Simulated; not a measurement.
All numbers below come from DFT PBE, scalar-relativistic, plane waves, PAW. All cells share a 420 eV cutoff and Γ-centred k meshes spaced at most about 0.3 Å⁻¹ (about 0.25 or finer for metals, 2π included). Spin is collinear.

These are static total energies at zero pressure.

**Question.** Order these relaxed structures of MnH4 by energy, lowest first, with the energy over the lowest of them.
1.
(parallel moments up to 1.4 μB)
```
CELL_PARAMETERS angstrom
2.42759 0.00000 0.00000
-1.21380 2.10236 0.00000
0.00000 0.00000 8.68410
ATOMIC_POSITIONS crystal
Mn 0.00000 0.00000 0.00000
H 0.33333 0.66667 0.88088
H 0.33333 0.66667 0.49996
H 0.66667 0.33333 0.11912
H 0.66667 0.33333 0.50004
```

2.
(opposed, unequal moments (Mn +2.8, H -0.6 μB))
```
CELL_PARAMETERS angstrom
3.40276 0.00000 0.00000
0.00000 3.40276 0.00000
0.00000 0.00000 3.40276
ATOMIC_POSITIONS crystal
Mn 0.50000 0.50000 0.50000
H 0.50000 0.50000 0.00000
H 0.50000 0.00000 0.50000
H 0.00000 0.50000 0.50000
H 0.00000 0.00000 0.00000
```

3.
(parallel moments up to 3.1 μB)
```
CELL_PARAMETERS angstrom
4.72444 0.00000 0.00000
0.00000 4.72444 0.00000
0.00000 0.00000 2.70413
ATOMIC_POSITIONS crystal
Mn 0.50000 0.50000 0.00000
H 0.09188 0.50000 0.00000
H 0.90812 0.50000 0.00000
H 0.50000 0.09188 0.00000
H 0.50000 0.90812 0.00000
```

4.
(parallel moments up to 1.1 μB)
```
CELL_PARAMETERS angstrom
1.32111 -2.18130 0.00000
1.32111 2.18130 0.00000
0.00000 0.00000 6.32457
ATOMIC_POSITIONS crystal
Mn 0.00000 0.00000 0.00000
H 0.16664 0.16664 0.74654
H 0.83336 0.83336 0.74654
H 0.83336 0.83336 0.25346
H 0.16664 0.16664 0.25346
```

**Answer.** 4 (0 meV/atom), 1 (70 meV/atom), 3 (306 meV/atom), 2 (338 meV/atom). Forms: cell 4 Cmmm; cell 1 P-3m1; cell 3 P4/mmm; cell 2 Pm-3m. Counting H atoms around Mn (those within 1.25 times the shortest such distance or 1.15 times the sum of covalent radii): cell 4 has Mn 4; cell 1 has Mn 6; cell 3 has Mn 4; cell 2 has Mn 6. Cell 4 holds H–H pairs (shortest 0.88 Å); cell 3 holds H–H pairs (shortest 0.87 Å) (bonds between like non-metal atoms; other contacts aren't counted). All come from invented guesses. The lowest form computed isn't among them: it has space group C2/m (No. 12), 9.9 Å³/atom and lies 254 meV/atom below the best shown. Even the lowest of the cells shown lies +0.32 eV/atom against the elements.

Weakly bound directions are ill-defined at this level, which has no dispersion term (Cmmm, P-3m1), and this can change margins and order among such cells. With hydrogen, zero-point motion can shift such differences by 10 meV/atom or more. Another magnetic order may lie lower. Cells relaxed within their symmetry can be saddle points. Some candidate types were left out of the draw beforehand, so a known form may be missing.
